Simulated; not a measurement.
# Hf-Sc-Hf stack of (111) layers: electron–phonon coupling and resistivity, part 2 of 4

Wanted: the electron–phonon coupling λ, α²F(ω) and the phonon-limited resistivity of Hf-Sc-Hf stack of (111) layers, on meshes from cheap to dear.

DFT PBE, scalar-relativistic, plane waves, PAW; PAW set soft_1.

So far. Step 3 (Relaxing tightly for phonons): Little changed from the start: no atom moved by 0.005 Å and no cell edge by 0.1 %.

## 4. Phonons by linear response: q 2×2×1, k 6×6×1

Couplings are defined for a stable lattice alone, so phonons come first.

input.yaml reads:

```yaml
crystal:
  lattice:
    - [3.0877620723, 0.0, 0.0]
    - [-1.5438810361, 2.6740803954, 0.0]
    - [0.0, 0.0, 34.5236769039]
  atoms:
    - { symbol: Hf, position: [0.0, 0.0, 0.1610566476] }
    - { symbol: Sc, position: [0.3333333333, 0.6666666667, 0.2369654896] }
    - { symbol: Hf, position: [0.6666666667, 0.3333333333, 0.3128743315] }
  periodic: [true, true, false]
kpoints:
  mp_grid: { grid: [6, 6, 1] }
hamiltonian:
  xc: pbe
  pseudopotentials: { kind: paw, paw: { folder: soft_1 } }
scf:
  occupations: { method: methfessel_paxton, width: 0.2 }
output:
  eigenvalues: true
phonons:
  method: dfpt
  qmesh: [2, 2, 1]
  temperatures: { t_max: 1000, t_step: 50 }
  qpath:
    path:
      - [0.0, 0.0, 0.0]
      - [0.5, 0.0, 0.0]
      - [0.33333333, 0.33333333, 0.0]
      - [0.0, 0.0, 0.0]
    npoints: 10
```

The run is started by

```console
$ dft run input.yaml --threads 4 --pin off --max-ram 12288MiB --backend cpu --events-out ev --progress --plain --runs-dir out
```

Numbers of over 12 decimals in the logs are rounded to 6 here.

The log of the run:

```text
Warning: crystal.symmetry: narrowed to the stabiliser of the run's FFT grids — unitary ops 12 → 6. A phonons.method: dfpt run fills in the rows of the dynamical matrix that it does not solve by its symmetry operations, which is exact only for operations that map its FFT grids onto themselves: filled in by any other, the frequencies could depend on the order in which like atoms are typed, or, by more than the grids' own error, on where the crystal sits among the grids' points. Excluded: 6 operations. The run can therefore solve more perturbations, solve them on more k-points, or both, and cost more. [rest of the remark cut]
[...]
Crystal: 3 atoms, lattice volume = 285.059 Å³
Basis set: ecut = 420 eV, 5551 PW (Γ), exchange–correlation on 48×48×480 points (8 copies of the dense FFT grid, shifted against one another)
Bands: 38, of which v1, the nominal top of the filled ones, is band 32 counted from 1 (31 counted from 0)
Symmetry: 12 space group operations
k-points: 7 of 36 (irreducible under 6 space group operations, time reversal used)
[...]
SCF iter   1: F=—  HF=-33580.522273 eV  |F-HF|=—  |Δ(HF+E_count)|=         —  Δρ=3.05e-2  dr2=3.56e1  ethr=3.10e-3  ⟨swp⟩=10.6  Hψ=1407  notcnv=0
[...]
SCF iter  17: F=-33577.964632 eV  HF=-33577.964632 eV  |F-HF|=2.18e-11  |Δ(HF+E_count)|=  5.17e-10  S|Δr|=    0.00e0  Δρ=3.09e-8  dr2=5.09e-12  ethr=1.00e-12  ⟨swp⟩=14.4  Hψ=2172  notcnv=0
SCF 1 converged in 17 iterations: F = -33577.964632 eV  dr2 = 5.09e-12
[...]
phonons: the bands overlap, so this run is a metal and interpolates without the dipole-dipole term. If the crystal is really an insulator or semiconductor, its LO-TO splitting is missing
NSCF: frozen V_eff on 7 k-points
[...]
DFPT response loops at q = (0, 0, 0) (fractional): preconditioner auto → none (partly filled bands, converged f_vac=0.714); β = 0.50; Broyden in place of MSR1
[...]
SCF converged after 17 iterations
Stability not checked: this state was not tested for a lower state beside it, because cold or Methfessel-Paxton smearing, or corrected tetrahedra, fill the levels in a way that the test cannot read (fill_not_monotonic; see scf.lower_state_search)
Free energy (F): -33577.964632 eV
[...]
Internal energy: -33577.931664 eV  (E = F + TS)
E sigma→0 (E₀):  -33577.956390 eV
Entropy (-TS):   -0.032968 eV (-10.989 meV/atom)
Fermi energy:    -4.381947 eV
[...]
--- Band table (eV; the first three rows and the last of 7) ---
  k-point 0: bands = [... 28 lower, -7.5478, -4.4983, -4.4117, -4.1116, -3.2892, -2.8843, -2.8843, -2.7223, ... 2 higher]
  k-point 1: bands = [... 28 lower, -6.8722, -4.6094, -4.4007, -4.2978, -3.7122, -3.6298, -2.9998, -2.6767, ... 2 higher]
  k-point 2: bands = [... 28 lower, -6.1513, -5.3793, -4.9404, -4.4591, -3.9740, -3.6033, -3.1074, -2.0596, ... 2 higher]
  k-point 6: bands = [... 28 lower, -5.2701, -4.6795, -4.6795, -4.4108, -4.1467, -4.1467, -4.0685, -3.9019, ... 2 higher]
--- Phonons (Γ-DFPT): 6 representative perturbations + reference (Σ response iterations 35) ---
  ASR residual: 1.525e-4 → 0.000e0 eV/Å²; symmetrization residual: 7.730e-6 eV/Å²
  The last average, over the group as it would stand without the narrowing to the FFT grids, took up to 6.892e-6 eV/Å² of the zone centre's force constants
  ASR residual per site (eV/Å²): 1.37e-5 1.52e-4 1.38e-5
  Γ frequencies (cm⁻¹): 0.00 0.00 0.00 32.81 32.81 70.57 113.87 113.87 114.16
--- Phonons (arbitrary-q DFPT): 2 irreducible q on the 2×2×1 mesh ---
  q = [0.0000, 0.0000, 0.0000] (star 1, of the zone-centre solve; hermiticity 7.32e-6, symmetrization 9.58e-11, taken by the last average 3.26e-6): -0.00 0.00 0.00 32.81 32.81 70.57 113.87 113.87 114.16
  q = [0.0000, -0.5000, 0.0000] (star 3, 9 solved perturbations on 13 of 36 k-point pairs; hermiticity 5.20e-6, symmetrization 1.20e-9, taken by the last average 1.17e-6): -45.93 21.68 35.39 66.27 68.19 74.97 152.04 172.35 213.31
  sum rule: each row above includes the acoustic sum rule's correction from the zone centre's row sums; it moved no ω² by more than (0.96 cm⁻¹)²
  mesh force constants: q→R imaginary residual 2.10e-17; ASR residual 1.525e-4 → 0.000e0 eV/Å²; symmetrization residual 4.441e-15 eV/Å²
  interpolated dispersion: 31 rows × 9 modes
  density of states and harmonic sums: on the 24×24×1 q-mesh, interpolated from the force constants of a 2×2×1 supercell (no non-analytic term)
  largest difference from the sums on the solved wave vectors: F 8.06e-2 eV, S 1.08e-4 and C_V 2.73e-5 eV/K
  zero-point energy: 0.045761 eV/cell   skipped modes (ω ≤ 0): 74, of them read as no rigid motion or as one in doubt: 71 (1.179e0 modes/cell left out, lowest -45.93 cm⁻¹)   left out of the sums: 1.32e-1 of the cell's modes: C_V's classical limit lies that fraction below 3 k_B per atom; for a crystal, a wire or a layer, F and S can be off by more, and a phonons.interpolated_qmesh denser along its periods is the remedy for the sampling
```

It took 85 s on 4 threads of Arm Neoverse V2, shared host; peak memory 1.3 GiB.

Numbers from this step:

```
share of imaginary modes in the plain interpolation between solved wavevectors : 0.134
highest frequency, solved or plainly interpolated                              : 213.3 cm⁻¹
```

Solved on the 2×2×1 mesh alone; all other wavevectors are interpolated. Phonon branches along the path, in cm⁻¹:

```
  point  branch 1  branch 2  branch 3  branch 4  branch 5  branch 6  branch 7  branch 8  branch 9
      Γ         0         0         0        33        33        71       114       114       114
halfway       -29        25        39        50        58        58       134       146       171
      M       -46        22        35        66        68        75       152       172       213
halfway       -38         3        55        66        68        75       156       180       208
      K       -25       -25        67        67        72        72       161       196       196
halfway       -25        30        41        51        58        64       136       160       177
      Γ         0         0         0        33        33        71       114       114       114
```

The phonon branches as a text plot (rows in cm⁻¹):

```
    208 |               **************
    197 |             **              ************
    186 |           **              ****   ****   **
    175 |         **      **********           *******
    165 |             ****            *******       *****
    154 |       **  **  **************       *****    ***
    143 |     **  ******                          **     **
    132 |   ********                                *********
    122 | ******                                         *******
    111 |***                                                 ****
    100 |
     89 |
     78 |                 ***************  ****
     68 |*****      **********************************     ******
     57 |     **********           **          ************
     46 |   ********           ****               ***********
     35 |*****  ***************                     *****  ******
     24 |     *****************                          ****
     13 | ******               ****               **       *****
      3 |***                       *                         ****
     -8 | **                        *                        ***
    -19 |   ****                     ****  *******       ****
    -30 |       ******               **********   *******
    -40 |             ***************
         Γ                   M           K                      Γ
```

Lowest modes at the softest wavevector of the mesh. Modes at q = (0.000, 0.500, 0.000), with each element's share of the kinetic energy (negative means imaginary):

```csv
mode,frequency (cm⁻¹),Hf %,Sc %
1,-45.9,96,4
2,21.7,100,0
3,35.4,90,10
4,66.3,93,7
5,68.2,100,0
6,75.0,100,0
```

Displacements in mode 1 (-45.9 cm⁻¹), the largest set to 1, in the home cell:
```
Hf1  0.00 -0.47  1.00
Sc2  0.00 -0.10 -0.60
Hf3  0.00  0.47 -1.00
```

Displacements in mode 6 (75.0 cm⁻¹), the largest set to 1, in the home cell:
```
Hf1 1.00 0.00 0.00
Sc2 0.00 0.00 0.00
Hf3 1.00 0.00 0.00
```

Among the solved wavevectors the lowest mode, translations apart, is -45.9 cm⁻¹, imaginary.

## 5. Phonons by linear response: q 3×3×1, k 9×9×1

An imaginary mode on so few k-points may come from the sampling, so the phonons are repeated with another q and k mesh.

input.yaml, as its differences from that of step 4:

```diff
@@ -11,3 +11,3 @@
 kpoints:
-  mp_grid: { grid: [6, 6, 1] }
+  mp_grid: { grid: [9, 9, 1] }
 hamiltonian:
@@ -21,3 +21,3 @@
   method: dfpt
-  qmesh: [2, 2, 1]
+  qmesh: [3, 3, 1]
   temperatures: { t_max: 1000, t_step: 50 }
```

The log of the run:

```text
[...]
Crystal: 3 atoms, lattice volume = 285.059 Å³
Basis set: ecut = 420 eV, 5551 PW (Γ), exchange–correlation on 48×48×480 points (8 copies of the dense FFT grid, shifted against one another)
Bands: 38, of which v1, the nominal top of the filled ones, is band 32 counted from 1 (31 counted from 0)
Symmetry: 12 space group operations
k-points: 12 of 81 (irreducible under 6 space group operations, time reversal used)
[...]
SCF iter   1: F=—  HF=-33580.444634 eV  |F-HF|=—  |Δ(HF+E_count)|=         —  Δρ=3.08e-2  dr2=3.57e1  ethr=3.10e-3  ⟨swp⟩=9.8  Hψ=2407  notcnv=0
[...]
SCF iter  15: F=-33577.997614 eV  HF=-33577.997614 eV  |F-HF|=3.35e-10  |Δ(HF+E_count)|=  5.09e-10  S|Δr|=    0.00e0  Δρ=3.51e-8  dr2=6.07e-12  ethr=1.00e-12  ⟨swp⟩=14.8  Hψ=3803  notcnv=0
SCF 1 converged in 15 iterations: F = -33577.997614 eV  dr2 = 6.07e-12
[...]
WARN: eigensolver did not converge (k=8): 1 band(s) unlocked after 2 eigensolves, warm-restarted (20 sweeps on the last) at ethr=1.50e-12 eV (storage-precision floor; scheduled 1.00e-12 eV) (lowest unlocked band 37, counted from 0; max residual 1.39e-4 eV among the unlocked bands, 1.39e-4 eV over every band; other slots of this pass that fall short are told together in one closing line; warning suppressed until the next SCF loop or pass starts)
[...]
SCF converged after 15 iterations
[...]
Free energy (F): -33577.997614 eV
[...]
Internal energy: -33577.974663 eV  (E = F + TS)
E sigma→0 (E₀):  -33577.991876 eV
Entropy (-TS):   -0.022950 eV (-7.650 meV/atom)
Fermi energy:    -4.383611 eV
[...]
--- Band table (eV; the first three rows and the last of 12) ---
  k-point 0: bands = [... 28 lower, -7.5785, -4.5060, -4.3960, -4.1231, -3.3279, -2.8997, -2.8997, -2.7334, ... 2 higher]
  k-point 1: bands = [... 28 lower, -7.2577, -4.4674, -4.3673, -4.2850, -3.4509, -3.3031, -2.9743, -2.6299, ... 2 higher]
  k-point 2: bands = [... 28 lower, -6.4967, -4.9119, -4.5486, -4.3156, -4.0072, -3.8941, -3.0518, -2.5094, ... 2 higher]
  k-point 11: bands = [... 28 lower, -5.3046, -4.7196, -4.7196, -4.4285, -4.1434, -4.1434, -4.0646, -3.9079, ... 2 higher]
[...]
ASR residual: 6.593e-5 → 0.000e0 eV/Å²; symmetrization residual: 8.802e-6 eV/Å²
[...]
ASR residual per site (eV/Å²): 3.76e-5 6.59e-5 2.03e-5
  Γ frequencies (cm⁻¹): 0.00 0.00 0.00 36.05 36.05 57.90 103.41 119.47 119.47
--- Phonons (arbitrary-q DFPT): 3 irreducible q on the 3×3×1 mesh ---
[...]
q = [0.3333, 0.3333, 0.0000] (star 2, 6 solved perturbations in 192 linear systems a pass and spin channel, the states on 45 of 81 k-point pairs; hermiticity 1.95e-6, symmetrization 7.38e-7, taken by the last average 2.75e-6): 38.08 44.84 44.84 67.28 83.15 83.15 173.85 207.36 207.36
[...]
interpolated dispersion: 31 rows × 9 modes
[...]
zero-point energy: 0.054970 eV/cell   skipped modes (ω ≤ 0): 3   left out of the sums: 5.79e-4 of the cell's modes: C_V's classical limit lies that fraction below 3 k_B per atom; for a crystal, a wire or a layer, F and S can be off by more, and a phonons.interpolated_qmesh denser along its periods is the remedy for the sampling
```

It took 4.7 min on 4 threads; peak memory 1.8 GiB; 18 min of CPU time.

This step gave:

- zero-point energy: 0.05497 eV/cell
- share of imaginary modes in the plain interpolation between solved wavevectors: 0
- highest frequency, solved or plainly interpolated: 239.9 cm⁻¹

Solved on the 3×3×1 mesh alone; all other wavevectors are interpolated. The phonon branches at the labelled points (cm⁻¹):

```csv
point,branch 1,branch 2,branch 3,branch 4,branch 5,branch 6,branch 7,branch 8,branch 9
Γ,0,0,0,36,36,58,103,120,120
halfway,19,51,57,70,72,83,139,153,192
M,27,44,66,78,84,99,165,173,240
halfway,34,44,61,68,85,91,169,183,230
K,38,45,45,67,83,83,174,207,207
halfway,22,50,65,72,75,86,144,165,199
Γ,0,0,0,36,36,58,103,120,120
```

The phonon branches as a text plot (rows in cm⁻¹):

```
    235 |               ***********
    225 |             **           ***
    215 |                             ***  *********
    205 |           **                  ***
    195 |         **                 ***   ****     **
    185 |                          **          ***    ***
    175 |       **        ********* *********     **
    165 |           ****************         *****  **   **
    155 |     **  **  **                          **  ***
    145 |       **  **                              **   ****
    135 |   ****  **                                  ***  **
    125 | ****  **                                       **  ***
    115 |*  ****                                           **   *
    105 |***                                                 ****
     95 |           ****************
     85 |         **  ********************************
     75 |       ******************           ************
     65 |     ****  *************************  ************
     55 |***********                **       **     *************
     45 |   ****    ********************************     *******
     35 |***                    ******************         **   *
     25 | ****      ************                  ****       ***
     15 | **********                                  **********
      5 |***                                                 ****
         Γ                   M           K                      Γ
```

Lowest modes at the softest wavevector of the mesh. The modes at q = (0.333, -0.333, 0.000) (shares of kinetic energy by element, %):

```csv
mode,frequency (cm⁻¹),Hf %,Sc %
1,22.5,98,2
2,48.2,100,0
3,63.7,94,6
4,76.0,100,0
5,79.7,93,7
6,93.7,100,0
```

Displacements in mode 1 (22.5 cm⁻¹), the largest set to 1, in the home cell (x, y, z of the real part, then of the imaginary part):
```
Hf1 -0.08  0.05  0.94  0.07 -0.04 -0.34
Sc2 -0.05  0.03  0.34  0.04 -0.02 -0.28
Hf3 -0.02  0.01  0.48 -0.10  0.06  0.88
```

Displacements in mode 2 (48.2 cm⁻¹), the largest set to 1, in the home cell (x, y, z of the real part, then of the imaginary part):
```
Hf1  0.11 -0.06 -0.71  0.02 -0.01  0.71
Sc2  0.03 -0.01 -0.15  0.01 -0.01 -0.08
Hf3 -0.10  0.06  0.78  0.03 -0.02  0.63
```

Among the solved wavevectors the lowest mode, translations apart, is 22.5 cm⁻¹, so these are real on this k mesh. This mesh lacks the wavevector at which the coarser one was unstable.

[end of part 2 of 4]

[Logs are printed without paths, hosts, clocks, repeated set-up lines and the standing remarks that a program may print on its own settings, such as how far it seeks lower states.]

[Hosts, paths, dates, database ids (printed as entryN), source tags and the programs' standing remarks are cut or masked in the printed files.]
